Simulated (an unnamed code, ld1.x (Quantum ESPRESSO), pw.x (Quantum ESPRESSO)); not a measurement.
**fluorine: does the ultrasoft potential hold in the solid?**

ld1.x (Quantum ESPRESSO) 7.5 input, shortened:

```
&input
   title='F', zed=9., rel=1, dft='PBESOL', iswitch=3,
   config='[He] 2s2 2p5 3d-2'
 /
 &inputp
   pseudotype=3, tm=.true., lloc=-1, rcloc=0.80,
   nlcc=.false.,
   which_augfun='PSQ', rmatch_augfun=0.70
 /
6
2S  1  0   2.00   0.00  0.75  0.85  0.0
2S  1  0   0.00  -0.90  0.75  0.85  0.0
2P  2  1   5.00   0.00  1.60  1.90  0.0
2P  2  1   0.00   2.60  1.60  1.90  0.0
3D  3  2  -2.00   0.30  1.40  1.85  0.0
3D  3  2  -2.00   0.70  1.40  1.85  0.0
 &test
   configts(1)='2s2 2p5'
 /
```

Atomic tests: cutoffs needed: 25 Ry and 40 Ry (the cutoffs (Ry, on a coarse ladder) from which the occupation-weighted sum of valence levels, in a spherical-Bessel basis at the reference potential, stays within 10 and 1 mRy of its value at 400 Ry); ghost test: no extra level below or beside the all-electron valence levels (s, p, d, f tested) (spherical-Bessel basis up to 400 Ry, 20 bohr box); largest excitation error: -89 meV (all-electron minus pseudo) for 2s2 2p2, out of 7 test configurations.

Crystal test: bcc F in pw.x 7.5, no spin, 17³ k-points, Fermi–Dirac smearing 0.01 Ry, cutoffs 50/900 Ry. The reference is all-electron LAPW (unnamed code) with the same functional, mesh and smearing; V0 and B0 come from Birch–Murnaghan fits to the pressures at five volumes. Errors are pseudo minus all-electron; Δ is the rms difference of the E(V) curves that follow from these fits, minima aligned, over ±6 % about the mean V0. Mesh and smearing are coarse, so the numbers serve the comparison and aren't converged zero-temperature values; the lattice is a test structure that the element need not adopt.

```tsv
V (Å³/atom)	P all-electron (GPa)	P pseudo (GPa)
8.870	3.71	3.21
9.104	1.60	1.12
9.337	-0.18	-0.70
9.570	-1.69	-2.09
9.804	-2.96	-3.40
```

All-electron: a0 = 2.651 Å (V0 = 9.31 Å³/atom), B0 = 66.5 GPa.

Pseudopotential: mean pressure error (GPa): -0.47; a0 (Å): 2.644; a0 error (%): -0.24; B0 error (%): +3.0; Δ (meV/atom): 1.0.

**Question.** At the middle volume, how do free energy and pressure move when the wave cutoff is lowered (ecutrho held at 900 Ry)?

**Answer.**

```
cutoff (Ry)  shift of F (meV/atom)  shift of P (GPa)
         22                 +160.1            -11.08
         30                  +22.0             -1.70
         40                   +1.0             +0.06
```

Input at the middle volume:

```
&control
  calculation='scf', prefix='x', pseudo_dir='./', outdir='./tmp', tstress=.true., disk_io='low'
/
&system
  ibrav=0, nat=1, ntyp=1, ecutwfc=50, ecutrho=900, nbnd=11,
  occupations='smearing', smearing='fd', degauss=0.01
/
&electrons
  conv_thr=1e-09, mixing_beta=0.4, electron_maxstep=70
/
ATOMIC_SPECIES
F 1.0 F.UPF
CELL_PARAMETERS angstrom
  -1.32652607 1.32652607 1.32652607
  1.32652607 -1.32652607 1.32652607
  1.32652607 1.32652607 -1.32652607
ATOMIC_POSITIONS crystal
F 0.0000 0.0000 0.0000
K_POINTS automatic
17 17 17 0 0 0
```

```bash
pw.x < F.scf.in > F.scf.out
```

Lines of the output:

```
Message from routine setup:
     using ibrav=0 with symmetry is DISCOURAGED, use correct ibrav instead
     lattice parameter (alat)  =       4.3419  a.u.
     unit-cell volume          =      63.0092 (a.u.)^3
     number of electrons       =         7.00
     number of Kohn-Sham states=           11
     kinetic-energy cutoff     =      50.0000  Ry
     charge density cutoff     =     900.0000  Ry
     scf convergence threshold =      1.0E-09
     Exchange-correlation= PBESOL
     number of k points=   165  Fermi-Dirac smearing, width (Ry)=  0.0100
     iteration #  1     ecut=    50.00 Ry     beta= 0.40
     c_bands:  1 eigenvalues not converged
     total energy              =     -48.20476803 Ry
     estimated scf accuracy    <       0.00017993 Ry
     iteration #  2     ecut=    50.00 Ry     beta= 0.40
     total energy              =     -48.20479469 Ry
     estimated scf accuracy    <       0.00001403 Ry
     iteration #  3     ecut=    50.00 Ry     beta= 0.40
     total energy              =     -48.20480008 Ry
     estimated scf accuracy    <       0.00000186 Ry
     iteration #  4     ecut=    50.00 Ry     beta= 0.40
     total energy              =     -48.20480073 Ry
     estimated scf accuracy    <          6.1E-09 Ry
     iteration #  5     ecut=    50.00 Ry     beta= 0.40
     total energy              =     -48.20480082 Ry
     estimated scf accuracy    <          4.7E-09 Ry
     iteration #  6     ecut=    50.00 Ry     beta= 0.40
     the Fermi energy is    -0.0650 ev
!    total energy              =     -48.20480084 Ry
     estimated scf accuracy    <          8.6E-10 Ry
     smearing contrib. (-TS)   =      -0.00948062 Ry
     The total energy is F=E-TS. E is the sum of the following terms:
     one-electron contribution =     -15.42775900 Ry
     hartree contribution      =      11.67114975 Ry
     xc contribution           =      -8.87055552 Ry
     ewald contribution        =     -35.56815545 Ry
     convergence has been achieved in   6 iterations
          total   stress  (Ry/bohr**3)                   (kbar)     P=       -6.95
```

The 8 pw.x runs together took about 56 s on one core of a shared server CPU.
